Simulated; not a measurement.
# Two states of LiVO2

```xyz
4
Lattice="4.9182 0.0000 0.0000 -0.9521 5.1754 0.0000 0.0000 0.0000 18.2298" Properties=species:S:1:pos:R:3 pbc="T T T"
V     2.7449    2.3671    8.9758
O    -0.4830    3.5765    9.2317
O     1.3582    1.3172    8.5000
Li    1.1582    4.9340    9.7298
```

Level: PBE, dipole correction along c with an applied field of 0.155 V/Å; 420 eV; 4×4×1 Γ-centred mesh; cold occupations (width 0.2087 eV); the program, fixed geometry.

State A: no moments (collinear spin). State B: V1 up (collinear spin).

Question: Compare the two self-consistent states.

Answer: State B is lower by 247.5 meV an atom at zero smearing; in free energy at this smearing B lies -235.0 meV an atom from A.

```
state  free energy (meV/atom)  largest moment in a small sphere (μB)  net moment (μB/cell)           gap on mesh (eV)  pressure (GPa)  largest force (eV/Å)
    A                   235.0                                   0.00                  0.00  0.02 (under the smearing)            -2.4                  4.62
    B                     0.0                                   1.42                  2.00                       0.20            -2.3                  4.31
```

Origin: a slab in vacuum, so it need not be a known compound. Caveats: the exchange-correlation potential is rough where the density is thin; semilocal functionals often miss the gap of such magnets; the k mesh is coarse if the cell is a metal; atoms or cell far from equilibrium; wide smearing; the gap is not wide against the smearing; stress is the mean over slab and vacuum; the input typed no starting moments; correlation that this level lacks may open a gap in such a compound.

Run times: of two timed runs behind this (inputs of 4 atoms), the shorter took 63 s of wall time and the longer 72 s, on one thread (processor not recorded). The program was a development build.
